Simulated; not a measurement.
AgAu, 2 atoms in the cell. The structure is cubic, space group Fm-3m (No. 225). The conventional cell has a = 5.168 Å, b = 5.168 Å, c = 5.168 Å, α = 90.00°, β = 90.00°, γ = 90.00°. Ag (site symmetry m-3m) has 6 Au at 2.58 Å as nearest neighbours. Around Au (site symmetry m-3m) lie 6 Ag at 2.58 Å. The cell was built by a generator and needn't be a form met in nature.

* Program: an electronic-structure code
* Task: single point
* Functional: r2SCANh
* Potentials or basis: built-in PAW
* Cutoff: 500 eV (not typed: the program's choice for these potentials)
* k mesh: 5 × 5 × 5
* Occupations: fermi-dirac, width 0.05 eV
* Spin: no spin polarisation

Hardware: 1 × NVIDIA H100 80GB HBM3 with 2 threads of AMD EPYC 7R13 Processor (Zen 3), with other jobs on the host.

Estimate the wall time of this run.

Run time: 38 s on 1 × NVIDIA H100 80GB HBM3 with 2 threads of AMD EPYC 7R13 Processor (Zen 3) (shared host), peak memory 2 GiB. Counts: scf iterations 48, plane waves 893, k points 10, bands 23.
